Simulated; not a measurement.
Theory: DFT PBE, scalar-relativistic, plane waves, PAW. All cells share a 420 eV cutoff and Γ-centred k meshes spaced about 0.3 Å⁻¹ or finer (0.25 for metals, 2π included). No spin polarisation in the final relaxations.

These are static total energies at zero pressure. All come from trial cells, and lower structures may exist.

Question: Order these relaxed structures of Sc2Ga4N by energy, lowest first, with the energy over the lowest of them.
A.

```xyz
7
Lattice="3.2252 0.0000 0.0000 -1.6126 2.7931 0.0000 0.0000 0.0000 13.1743" Properties=species:S:1:pos:R:3 pbc="T T T"
Sc    1.6126    0.9310   11.9633
Sc    0.0000    1.8621    1.2111
Ga    0.0000    0.0000    9.6465
Ga    1.6126    0.9310    7.6202
Ga    0.0000    0.0000    3.5278
Ga    0.0000    1.8621    5.5542
N     0.0000    0.0000    0.0000
```

B.

```xyz
7
Lattice="1.6150 0.9324 13.3135 -1.6150 0.9324 13.3135 0.0000 -1.8649 13.3135" Properties=species:S:1:pos:R:3 pbc="T T T"
Sc    0.0000    0.0000   25.4185
Sc    0.0000    0.0000   14.5219
Ga    0.0000    0.0000    7.7053
Ga    0.0000    0.0000   32.2351
Ga    0.0000    0.0000   36.4035
Ga    0.0000    0.0000    3.5369
N     0.0000    0.0000    0.0000
```

Answer: A (0 meV/atom), B (38 meV/atom). Forms: A P-3m1; B R-3m. Counting Ga or Sc atoms around N (for each partner element, those within 1.25 times its shortest distance or 1.15 times the sum of covalent radii, where it is the nearest in units of that sum or under 1.3): A has N 6; B has N 6.

Cells relaxed within their symmetry can be saddle points. Some structure types and database cells were kept out of the candidates from the start, so a known form may be missing.

Cost: 4 of the runs behind this (PBE cell relaxation; inputs of 7 atoms) took 15 s to 2.9 min of wall time each, on one thread of Intel Xeon 6975P-C (Granite Rapids). Launch command: `dft run input.yaml --threads 1 --pin off --max-ram 2560MiB --backend cpu --events-out ev --progress --plain --runs-dir out`. The hosts were shared with other jobs. The program was a development build.
